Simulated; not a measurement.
input.yaml

```yaml
crystal:
  lattice:
    - [5.5461525086, 0.0, 0.0]
    - [-2.7730762543, 4.8031089657, 0.0]
    - [0.0, 0.0, 3.2082518583]
  atoms:
    - { symbol: Cd, position: [0.0, 0.0, 0.0] }
    - { symbol: Cd, position: [0.3333333333, 0.6666666667, 0.5] }
    - { symbol: Cd, position: [0.6666666667, 0.3333333333, 0.5] }
hamiltonian:
  xc: blyp
  pseudopotentials:
    kind: paw
    paw:
      Cd: "pseudopotentials/Cd.paw"
basis:
  ecutwfc: 420
  fft_grid_basis: typed
kpoints:
  mp_grid: { grid: [8, 8, 11], shift: [0, 0, 0] }
magnetization:
  spin_polarized: false
scf:
  occupations: { method: fermi_dirac, width: 0.1 }
  lower_state_search: "off"
output:
  stress: true
```

Output

```
Engine: dft, x86_64-unknown-linux-gnu
Pseudopotentials: kind: paw
Pseudopotential: Cd, paw, valence charge 20, recommended cutoff 420 eV (normal) 
Functional definition: BLYP
  parameter beta = 0.0042
  parameter a = 0.04918
  parameter b = 0.132
  parameter c = 0.2533
  parameter d = 0.349
  exchange = b88_x(beta = beta)
  correlation = lyp_c(a = a, b = b, c = c, d = d)
Crystal: 3 atoms, lattice volume = 85.464 Å³
Basis set: ecut = 420 eV, 1691 PW (Γ), exchange–correlation on 80×80×48 points (8 copies of the dense FFT grid, shifted against one another)
Bands: 35, of which v1, the nominal top of the filled ones, is band 30 counted from 1 (29 counted from 0)
Symmetry: 24 space group operations
Space group: P6/mmm (ITA 191), of the structure as read, at distance tolerance 4.4e-5 Å
k-points: 60 of 704
Non-local potential: Cd, projectors of the file, l = 0: 3, l = 1: 2, l = 2: 2, l = 3: 1
PAW form: soft (Blöchl's): semilocal exchange-correlation on the pseudo side does not see the compensation charge
PAW frozen core: Cd, regenerated for the run's functional, and the local potential with it (the file was generated under x = pbe(κ = 0.804, μ = 0.2195149727645171), c = pbe(β = 0.06672455060314922))
PAW one-centre angular grid: Cd, 590 points (default); XC on 64 Gauss nodes
Initial density: superposition of atomic densities (neutral atoms: chi_scale 0, normalization atom), corrected by the library's trained network
Initial wavefunctions: pseudopotential atomic-orbital guess
Functional: x = b88, c = lyp
SCF iter   1: F=—  HF=-24810.119543 eV  |F-HF|=—  |Δ(HF+E_count)|=         —  Δρ=5.78e-3  dr2=2.05e-2  ethr=1.77e-3  ⟨swp⟩=5.8  Hψ=7430  notcnv=0
SCF iter   2: F=—  HF=-24810.122130 eV  |F-HF|=—  |Δ(HF+E_count)|=   2.59e-3  Δρ=3.60e-3  dr2=1.03e-2  ethr=3.42e-5  ⟨swp⟩=1.1  Hψ=2591  notcnv=0
SCF iter   3: F=—  HF=-24810.124637 eV  |F-HF|=—  |Δ(HF+E_count)|=   2.51e-3  Δρ=1.03e-3  dr2=8.76e-4  ethr=1.72e-5  ⟨swp⟩=2.0  Hψ=2279  notcnv=0
SCF iter   4: F=—  HF=-24810.125010 eV  |F-HF|=—  |Δ(HF+E_count)|=   3.73e-4  Δρ=2.78e-4  dr2=3.04e-5  ethr=1.46e-6  ⟨swp⟩=2.2  Hψ=3079  notcnv=0
SCF iter   5: F=—  HF=-24810.125103 eV  |F-HF|=—  |Δ(HF+E_count)|=   9.23e-5  Δρ=6.53e-5  dr2=3.25e-6  ethr=5.07e-8  ⟨swp⟩=2.1  Hψ=3226  notcnv=0
SCF iter   6: F=—  HF=-24810.125107 eV  |F-HF|=—  |Δ(HF+E_count)|=   4.23e-6  Δρ=2.75e-5  dr2=7.18e-7  ethr=5.42e-9  ⟨swp⟩=2.0  Hψ=3386  notcnv=0
SCF iter   7: F=—  HF=-24810.125107 eV  |F-HF|=—  |Δ(HF+E_count)|=   5.00e-7  Δρ=9.88e-6  dr2=1.06e-7  ethr=1.20e-9  ⟨swp⟩=2.0  Hψ=3387  notcnv=0
SCF iter   8: F=-24810.125107 eV  HF=-24810.125107 eV  |F-HF|=2.47e-9  |Δ(HF+E_count)|=   2.03e-8  Δρ=3.33e-6  dr2=1.72e-8  ethr=1.67e-10  ⟨swp⟩=4.0  Hψ=5985  notcnv=0
SCF 1 converged in 8 iterations: F = -24810.125107 eV  dr2 = 1.72e-8
SCF converged after 8 iterations
Free energy (F): -24810.125107 eV
Harris-Foulkes:  -24810.125107 eV  (|F-HF|=2.47e-9)
Internal energy: -24810.091891 eV  (E = F + TS)
E sigma→0 (E₀):  -24810.108499 eV
Entropy (-TS):   -0.033216 eV (-11.072 meV/atom)
Fermi energy:    10.449606 eV
--- Per-component energies (eV) ---
  E_band       = -1404.337256
  E_kinetic    = 1515.674478
  E_local      = -10118.476049  (includes V_loc(G=0)·N_el)
  E_nonlocal   = 87.117987
  E_hartree    = 4686.382667
  E_xc         = -523.936962
  E_vxc        = -654.647626  (∫ρ·V_xc dr)
  E_paw        = -12299.948868  (= ΣΔE_a)
  E_vpaw       = -1606.774307  (= ΣTr[D̂ρ^β])
  E_aug_tail   = 0.000040  (compensation charges beyond the density's cutoff)
  E_ewald      = -8157.146682
  E_core_change = 0.241497  (= ΣΔE_core)
  E_smearing   = -0.033216  (= −TS)
  E_closure    = -0.000000  (closes the sum)
  Σ components = -24810.125107   (vs F -24810.125107, Δ=0.00e0)
--- Stress (GPa, compression-positive) ---
        0.045227      -0.000000       0.000000
       -0.000000       0.045227       0.000000
        0.000000       0.000000      -0.020700
  P = ⅓ Tr σ = 0.0233 GPa (0.233 kbar)
```

Launched by

```sh
dft run input.yaml --threads 2 --pin off --max-ram 5120MiB --backend cpu --events-out ev --progress --plain --runs-dir out
```

On 2 threads of Intel(R) Xeon(R) Platinum 8259CL CPU @ 2.50GHz (Skylake/Cascade Lake) (shared host) this took about 3.8 s of wall time and 7.1 s of CPU time.
